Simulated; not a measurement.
All numbers below come from DFT PBE, scalar-relativistic, plane waves, PAW. All cells share a 420 eV cutoff and Γ-centred k meshes spaced at most about 0.3 Å⁻¹ (about 0.25 or finer for metals, 2π included). No spin polarisation.

These are static total energies at zero pressure.

Compare these two cells of Y2Be2N, each relaxed at this level.

A.

```yaml
crystal:
  lattice:
    - [-2.41164, 2.41164, 3.56506]
    - [2.41164, -2.41164, 3.56506]
    - [2.41164, 2.41164, -3.56506]
  atoms:
    - { symbol: Y, position: [0.50000, 0.00000, 0.50000] }
    - { symbol: Y, position: [0.00000, 0.50000, 0.50000] }
    - { symbol: Be, position: [0.77362, 0.77362, 0.00000] }
    - { symbol: Be, position: [0.22638, 0.22638, 0.00000] }
    - { symbol: N, position: [0.00000, 0.00000, 0.00000] }
```

B.

```yaml
crystal:
  lattice:
    - [3.54247, 0.00000, 0.00000]
    - [-1.77124, 3.06787, 0.00000]
    - [0.00000, 0.00000, 7.87039]
  atoms:
    - { symbol: Y, position: [0.33333, 0.66667, 0.33211] }
    - { symbol: Y, position: [0.66667, 0.33333, 0.66789] }
    - { symbol: Be, position: [0.33333, 0.66667, 0.95148] }
    - { symbol: Be, position: [0.66667, 0.33333, 0.04852] }
    - { symbol: N, position: [0.00000, 0.00000, 0.50000] }
```

Problem. Which would you expect to be lower, and how large is the difference?

Solution. A is lower, by 0.30 eV/atom. A has space group I4/mmm (No. 139), 16.6 Å³/atom and no gap on its mesh; B has space group P-3m1 (No. 164), 17.1 Å³/atom and no gap. The denser one is the lower, and pressure would at first widen the difference. In A, Y has 2 N at 2.41 Å, 4 Be at 2.90 Å, 4 Be at 3.10 Å and 6 Y at 3.41–3.57 Å; Be has 1 N at 1.61 Å, 4 Y at 2.90 Å and 4 Y at 3.10 Å; around N lie 2 Be at 1.61 Å and 4 Y at 2.41 Å. In B, Y is surrounded by 3 N at 2.43 Å, 4 Be at 3.00–3.03 Å, 3 Y at 3.34 Å and 6 Y at 3.54 Å; Be has 3 Be at 2.18 Å and 4 Y at 3.00–3.03 Å; around N lie 6 Y at 2.43 Å. Both come from invented guesses.

A magnetic state wasn't ruled out in cells without spin, among them I4/mmm, P-3m1. Cells relaxed within their symmetry can be saddle points.
